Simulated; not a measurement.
**Single run: CuO**

input.yaml:

```yaml
crystal:
  lattice:
    - [0.0, 2.25062572, 2.25062572]
    - [2.25062572, 0.0, 2.25062572]
    - [2.25062572, 2.25062572, 0.0]
  atoms:
    - { symbol: Cu, position: [0.0, 0.0, 0.0] }
    - { symbol: O, position: [0.25, 0.25, 0.25] }
kpoints:
  mp_grid: { grid: [7, 7, 7], shift: [0, 0, 0] }
magnetization:
  spin_polarized: true
  spin_orbit: true
scf:
  occupations: { method: fermi_dirac, width: 0.0862 }
  max_iter: 80
hamiltonian:
  pseudopotentials: { kind: nc }
  xc: pbe
basis:
  ecutwfc: 420
output:
  forces: true
  stress: true
  eigenvalues: true
```

Run with:

```bash
dft run input.yaml --threads 1 --pin off --max-ram 2560MiB --backend cpu --events-out ev --progress --plain --runs-dir out
```

Origin of the cell: a known structure type with other elements, at an estimated volume, so it need not be a known compound.

Output:

```
Error: 2 input errors — fix all and re-run
  1. inconsistent input (magnetization.spin_orbit, magnetization.noncollinear): true requires noncollinear: true — spin–orbit coupling acts on 2-spinor wavefunctions; set both flags
  2. inconsistent input (magnetization.spin_orbit, hamiltonian.pseudopotentials.kind): true requires a fully-relativistic hamiltonian.pseudopotentials.kind (nc_fr or paw_fr), or kind: all_electron without datasets and paw, which then solves Dirac's equation on LAPW. paw_fr resolves this project's PAW files (source: dft) by j as it reads them
```

Problem. Why did it fail?

Solution. It holds spin-orbit coupling on scalar files: `magnetization` typed as { spin_polarized: true, spin_orbit: true }; `hamiltonian.pseudopotentials` typed as { kind: nc }. The program refused the input.

Cost: the run behind this (2 atoms in its input) lasted 0.01 s of wall time on one thread of Intel Xeon 6975P-C (Granite Rapids). The host was shared, so the time is rough. The program was a development build.
